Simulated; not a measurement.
# LaH₃ (BiF3-type structure), explained

Computed with an electronic-structure code (plane waves, PAW, 420 eV cutoff): PBE, scalar-relativistic, no spin polarisation, 10×10×10 k-mesh, Gaussian smearing of 0.05 eV; PAW files: the program's generated set soft_2.

The cell came from substitution into a structure type; no database entry of this phase was matched, which doesn't show that none exists.

The relaxed structure (symmetry read at 0.01 Å). The structure is cubic, space group Fm-3m (No. 225). The conventional cell has a = 5.571 Å, b = 5.571 Å, c = 5.571 Å, α = 90.00°, β = 90.00°, γ = 90.00°. La (site symmetry m-3m) is surrounded by 8 H at 2.41 Å. Around H (site symmetry m-3m) lie 8 H at 2.41 Å. H (site symmetry -43m) is surrounded by 4 La at 2.41 Å and 4 H at 2.41 Å. (Shells end 15 % past the nearest neighbour.)

Results at this level of theory:

* Volume: 10.81 Å³/atom
* Band gap: zero (semimetal)
* Density of states at the Fermi level: about 0.002 states/(eV·atom) (so small a value isn't resolved on this mesh)
* Bader charges: La 1.76; H -0.55, -0.61 e
* f electrons (orthogonalised atomic orbitals): La 0.27
* Formation energy from the elements (0 K, uncorrected): -0.57 eV/atom
* Bulk modulus (Birch–Murnaghan): 79 GPa
* Pressure derivative B0′: 3.8

Formal charges La³⁺, H⁻ balance and leave closed shells on every ion, yet the run finds no gap: the anions' valence bands overlap the cations' empty bands by 0.2 eV on the mesh. Semilocal functionals make gaps too small, by up to about 1 eV in such compounds, so the real crystal may have a narrow gap or be a semimetal.

Bader charges against formal ones: La +1.76 (+3), H −0.59 (−1). The cations give up 59 % of the formal charge; Bader charges stay under formal ones because the anions' density reaches into the cations' basins, the more so the higher the formal charge and the softer the anion.

**Question.** How stiff is it, in energy terms?

**Answer.** B0·V0 = 78.6 GPa × 10.79 Å³ = 5.29 eV/atom sets the scale: near the minimum ΔE ≈ ½ B0 V0 x², with x = V/V0 − 1, and a pressure of 0.8 GPa squeezes the volume by about 1 %. At the ends of the curve: x = −5.4 % predicts 7.6 meV/atom and the run gives 8.3; x = +10.1 % predicts 27.3 meV/atom and the run gives 23.3. The lopsidedness is anharmonic: atoms resist being pushed together more than being pulled apart.

Spin–orbit coupling, which matters for such heavy elements, is left out.

Time and hardware: 8 of the runs behind this (PBE single point; inputs of 4 atoms) needed 0.7 to 10 s of wall time each (median 0.83 s), on 2 threads of Arm Neoverse V2. Launch command: `dft run input.yaml --threads 2 --pin off --max-ram 2662MiB --backend cpu --events-out ev --progress --plain --runs-dir out`. The hosts were shared, and the program was a development build.
